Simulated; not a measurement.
## Energy ranking of Si4GePt structures

Computed with an electronic-structure code, DFT PBE, scalar-relativistic, plane waves, PAW. All cells share a 420 eV cutoff and Γ-centred k meshes spaced at most about 0.3 Å⁻¹ (about 0.25 or finer for metals, 2π included). No spin polarisation.

Formation energies are uncorrected and refer to the elements' standard structures at the same level.

All energies are static (0 K, no zero-point motion). Only the structures computed here compete, so a lower one can exist. These runs have no spin–orbit coupling, which can matter for Pt.

Invented guesses were relaxed alike, and ends that match in structure were merged. ΔE counts from the first row. Coordination counts Pt or Si atoms around Ge (for each partner element, those within 1.25 times its shortest distance or 1.15 times the sum of covalent radii, where it is the nearest in units of that sum or under 1.3; a plus sign parts groups by distance over the sum of covalent radii; the shortest distance is added where it exceeds 1.18 times the sum of covalent radii). The ends were matched against large subsets of the Crystallography Open Database and the Materials Project, so a missing match doesn't prove that a structure is unreported.

```
#          reached from  type and space group  atoms  Å³/atom     coordination  ΔE (meV/atom)  gap on mesh (eV)  in databases
1   TaWSe4 type (P-6m2)       P-6m2 (No. 187)      6     16.7             Ge 6              0              0.00      no match
2           random cell      P6/mmm (No. 191)      6     16.2  Ge 2 from 3.0 Å            229              0.00      no match
3   CeSiNi4 type (Cmmm)         Cmmm (No. 65)      6     17.0          Ge 2+12            242              0.00      no match
4  ErCu4Au type (F-43m)       F-43m (No. 216)      6     15.9  Ge 4 from 3.1 Å            407              0.00      no match
```

The lowest: Space group P-6m2 (No. 187), hexagonal, a = 3.605 Å, c = 8.887 Å. Si on its first site has 3 Ge at 2.57 Å, 3 Si at 2.59 Å and 1 Si at 3.01 Å; around Si on its second site lie 3 Pt at 2.51 Å, 3 Si at 2.59 Å and 1 Si at 2.81 Å; Ge has 6 Si at 2.57 Å; Pt has 6 Si at 2.51 Å. Its energy over the elements is +0.10 eV/atom. It can't be a ground state, since the elements alone are lower. An observed structure of this formula, if there is one, may be missing.

```yaml
crystal:
  lattice:
    - [3.60548, 0.00000, 0.00000]
    - [-1.80274, 3.12244, 0.00000]
    - [0.00000, 0.00000, 8.88686]
  atoms:
    - { symbol: Si, position: [0.33333, 0.66667, 0.66919] }
    - { symbol: Si, position: [0.00000, 0.00000, 0.84187] }
    - { symbol: Si, position: [0.00000, 0.00000, 0.15813] }
    - { symbol: Si, position: [0.33333, 0.66667, 0.33081] }
    - { symbol: Ge, position: [0.66667, 0.33333, 0.50000] }
    - { symbol: Pt, position: [0.66667, 0.33333, 0.00000] }
```

The second: Space group P6/mmm (No. 191), hexagonal, a = 4.312 Å, c = 6.053 Å. Around Si lie 4 Si at 2.49–2.61 Å, 3 Pt at 2.81 Å and 3 Ge at 3.03 Å; around Ge lie 2 Pt at 3.03 Å and 12 Si at 3.03 Å; Pt has 12 Si at 2.81 Å and 2 Ge at 3.03 Å. The shortest distance is 2.51 Å (Si–Pt) in the first and 2.49 Å (Si–Si) in the second. The second holds Si–Si nets (shortest 2.49 Å); in the first the shortest Si–Si distance is 2.59 Å, near bonding range too. Cells relaxed within their symmetry can be saddle points. Some types were kept out of the candidates beforehand, so the set may lack a known form.
